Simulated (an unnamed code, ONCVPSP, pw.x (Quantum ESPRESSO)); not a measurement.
## From atom to crystal: ONCV potential for Cs (Z = 55)

```
Element                 : Cs (Z = 55)
Generator               : ONCVPSP 4.0.1.1 (patched build)
Type                    : optimised norm-conserving Vanderbilt (ONCV)
Functional              : PBE
Relativity              : scalar-relativistic
Frozen core             : [Kr] 4d10
Valence charge          : 9
Reference configuration : 5s2 5p6 6s1
Partial waves           : 5s+6s: rc 3.10 bohr, ncon 4, nbas 7, qcut 3.2 1/bohr, 2 projectors; 5p: rc 2.75 bohr, ncon 3, nbas 7, qcut 4.5 1/bohr, 1 projector; d scattering state at 0.09 Ha: rc 3.00 bohr, ncon 5, nbas 8, qcut 2.9 1/bohr, 2 projectors, debl 0.8 Ha; f scattering state at 0.15 Ha: rc 3.10 bohr, ncon 3, nbas 8, qcut 3.7 1/bohr, 2 projectors, debl 1.5 Ha
Local potential         : polynomial inside 2.05 bohr (lpopt 4, dvloc0 0 Ha)
Core correction         : none
```

In the d channel the program set the typed energies aside and used 0.050, 0.850 Ha.

Atomic tests: cutoffs needed: 3.8 Ha and 6.7 Ha (the cutoffs (Ha) at which the residual kinetic energy of the hardest occupied pseudo-wave falls to 1 and 0.1 mHa per electron) The cutoffs count occupied waves only; projector 2 of the f channel, the hardest unoccupied one, needs 58 Ha at the loose tolerance.; ghost test: no bound ghost flagged; no localised positive-energy state flagged; largest excitation error: -164 meV (all-electron minus pseudo) for 5s1 5p6 6s1, out of 4 test configurations.

Crystal test: fcc Cs in pw.x 7.5, no spin, 8³ k-points, Fermi–Dirac smearing 0.01 Ry, cutoffs 35/140 Ry. The reference is all-electron LAPW (unnamed code) with the same functional, mesh and smearing; V0 and B0 come from Birch–Murnaghan fits to the pressures at five volumes. Errors are pseudo minus all-electron; Δ is the rms difference of the E(V) curves that follow from these fits, minima aligned, over ±6 % about the mean V0. Mesh and smearing are coarse, so the numbers serve the comparison and aren't converged zero-temperature values; the lattice is a test structure that the element need not adopt.

```tsv
V (Å³/atom)	P all-electron (GPa)	P pseudo (GPa)
111.667	0.11	0.09
114.605	0.05	0.04
117.544	-0.00	-0.01
120.483	-0.04	-0.06
123.421	-0.08	-0.10
```

All-electron: a0 = 7.776 Å (V0 = 117.54 Å³/atom), B0 = 1.9 GPa.

Pseudopotential: mean pressure error (GPa): -0.01; a0 (Å): 7.761; a0 error (%): -0.19; B0 error (%): +0.5; Δ (meV/atom): 0.3.

Question: At the middle volume, how do free energy and pressure move when the wave cutoff is lowered (ecutrho kept at four times it)?

Answer:

```csv
cutoff (Ry),shift of F (meV/atom),shift of P (GPa)
16,+5.5,-0.04
21,+1.0,+0.00
28,+0.3,+0.00
```

The run at the middle volume (29 k-points, 8 iterations) took about 26 s on one core of a shared host (Neoverse-N1, 64 threads, 124 GiB, load 56).
